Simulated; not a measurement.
An added O started as a split pair with an O atom in β-Ga2O3, 121 atoms, charge +1 (first site at 0.496, 0.333, 0.628 in fractions of the cell)

All numbers come from an electronic-structure code (PAW, plane waves, no spin–orbit coupling) at the single k point (¼, ¼, ¼) without its symmetry partners. The atoms were relaxed with PBEsol in a fixed cell; other functionals are single points on those atoms unless said otherwise. The valence top and gap of the host come from its small cell on a dense mesh, with the band extrema sought between the mesh points, lined up by the mean potential, PBEsol gap 2.22 eV, r²SCAN gap 2.97 eV. The charge correction uses an assumed dielectric constant of 10.2.

Cell: a = 12.277 Å, b = 9.142 Å, c = 11.621 Å, α = 90.00°, β = 103.72°, γ = 90.00°.

Nearest atoms after relaxation, from the placed atom (for vacancies from the middle of the vacant sites): O at 1.38 Å, Ga at 1.94 Å, O at 2.32 Å, Ga at 2.33 Å, O at 2.35 Å, Ga at 2.67 Å, O at 2.69 Å, Ga at 2.77 Å.

Chemical potentials μ are those of reference phases of the elements at zero temperature by the same functional (the usual solids, diamond for C, grey Sn, and the molecules H2, N2, O2, F2, Cl2, Br2 and S8).

| functional | E(defect) − E(host) − Σ nμ + q·E_VBM (eV) | monopole (eV) | alignment (eV) | formation energy at E_F = VBM (eV) | moment (μB) | wall time, shared host |
| --- | --- | --- | --- | --- | --- | --- |
| PBEsol | 2.18 | 0.18 | 0.05 | 2.41 | 1.0 | 24 s on NVIDIA GB200 (relaxation) |
| r²SCAN | 2.34 | 0.18 | 0.05 | 2.57 | 1.0 | 11 s on NVIDIA GB200 |

r²SCAN one-electron levels near the gap (the ten most localised at most), from the host's valence top, not corrected for the charge's images:

| level (eV) | spin | filling | atoms sharing it | element of the atom with most weight |
| --- | --- | --- | --- | --- |
| -0.30 | up | 1.00 | 26.6 | O |
| -0.16 | up | 1.00 | 20.2 | O |
| -0.15 | up | 1.00 | 18.2 | O |
| -0.15 | down | 1.00 | 26.9 | O |
| -0.15 | down | 1.00 | 28.7 | O |
| -0.09 | up | 1.00 | 30.3 | O |
| -0.09 | down | 1.00 | 30.3 | O |
| -0.04 | up | 1.00 | 14.6 | O |
| -0.04 | down | 1.00 | 16.2 | O |
| 0.83 | down | 0.00 | 4.5 | O |

PBEsol tends to spread a hole over several anions where a hybrid would trap it on one, and single points on PBEsol atoms lack that distortion.

All elements are taken at their own reference at once; growth conditions shift these energies, within the limits that competing phases set.

One k point and a cell of this size can leave errors of several tenths of an eV in such numbers.
